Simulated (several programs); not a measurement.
**Many methods on one cell: PbI2 (1T monolayer)**

PbI2 as a 1T monolayer, relaxed with r2SCAN in the unnamed code, was computed with several methods. The sheet's in-plane cell has a = 4.626 Å, b = 4.626 Å (γ = 120.0°), and its outermost atoms lie 3.72 Å apart along the normal. Pb has 6 I at 3.26 Å; I has 3 Pb at 3.26 Å. (Calculated; spin-unpolarised; the phase may be known or hypothetical.)

```
CELL_PARAMETERS angstrom
4.62578 0.00000 0.00000
-2.31289 4.00605 0.00000
0.00000 0.00000 30.76490
ATOMIC_POSITIONS crystal
Pb 0.00000 0.00000 0.29254
I 0.33333 0.66667 0.35308
I 0.66667 0.33333 0.23201
```
The sheet repeats along a and b alone.

Gaps and times are for a single point on this cell. Times are rough, from shared hosts (AMD EPYC 7R13 Processor; Arm Neoverse V2; NVIDIA H100 80GB HBM3), and each method has its own mesh and cell size. PM6 (MOPAC), PM7 (MOPAC), GFN1-xTB (tblite), GFN2-xTB (tblite) treat a cluster of cells at its zone centre, which samples few k points: where these miss a band edge, the gap comes out too large for that reason alone. Gaps from k meshes are read at a limited set of points (mesh, symmetry points, PBE's band edges), so each method's own least gap may be somewhat smaller. xTB and the PM methods were fitted mostly to molecules, and can miss a solid's gap by electronvolts. Minimal bases can be far off for gaps. Times of the plane-wave ladder aren't listed, since it ran on unlike processors and cards. GLLB-SC's gap includes the derivative discontinuity. d marks a direct gap, i an indirect one (no mark: not told apart), a dash a value that wasn't computed or didn't pass its checks.

```tsv
method	kind	gap (eV)	atoms computed	processor time
GFN1-xTB (tblite)	tight binding	3.65	cluster	–
GFN2-xTB (tblite)	tight binding	4.94	cluster	–
PM6 (MOPAC)	semi-empirical	5.59	cluster	–
PM7 (MOPAC)	semi-empirical	6.58	cluster	–
light PBE (260 eV and a coarse mesh)	light plane-wave	2.54 i	3	2.8 s
PBE/single zeta (GPAW)	small basis	2.47 i	3	–
PBE+SOC	semilocal	1.78 i	3	–
LDA	semilocal	2.36 i	3	–
PBE	semilocal	2.53 i	3	–
r2SCAN	semilocal	2.94 i	3	–
PBE0	hybrid	3.92 i	3	–
HSE06	hybrid	3.26 i	3	–
GLLB-SC (GPAW)	model potential	4.27	3	–
r2SCAN0	hybrid	4.18 i	3	–
Hartree-Fock	exact exchange	8.49 i	3	–
HSE06+SOC	hybrid	2.43 i	3	–
```

Against HSE06 (3.26 eV) and with closed or daggered gaps left aside, the nearest gap at the points sampled is that of r2SCAN (-0.32 eV) and the farthest that of Hartree-Fock (+5.23 eV). HSE06 is only a yardstick of convenience, and nearness to it can be luck.

Only the rows marked +SOC include spin-orbit coupling.
